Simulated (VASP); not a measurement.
Runs of VASP 6.6.1 on Nb. It takes space group Pm-3m (No. 221, cubic). Conventional cell: a = 2.717 Å, b = 2.717 Å, c = 2.717 Å, α = 90.00°, β = 90.00°, γ = 90.00°. Nb (site symmetry m-3m) has 6 Nb at 2.72 Å as nearest neighbours. This isn't the form of Nb at room conditions, which is bcc.

```csv
task,cell,gap on the mesh (eV),pressure (GPa)
single point,volume scaled by 1.02,none,-2.7
electric field gradients,as given,none,-0.2
single point,as given,none,-0.2
electric field gradients,"volume scaled by 0.96, PAW files",none,(a)
```

Alike in all rows: level PBE; potentials or basis VASP PAW PBE potentials, release 64 (Nb_sv); no spin polarisation; k mesh 13 × 13 × 13; cutoff (eV) 520; smearing fermi-dirac 0.03 eV.

Problem. Fill in the values left out.

Solution. (a) 5.7.

A k mesh can miss the band edges, and the runs leave out spin-orbit coupling on Nb.

A gap of «none» marks a metal or a gap under the smearing width.

Cost: 4 timed runs behind this took 9.9 to 31 s of wall time each, on one MPI rank of Intel Xeon Platinum 8559C (Emerald Rapids). Launch command: `mpirun -np 1 vasp_std > vasp.out`. The hosts were shared, so the times are rough.
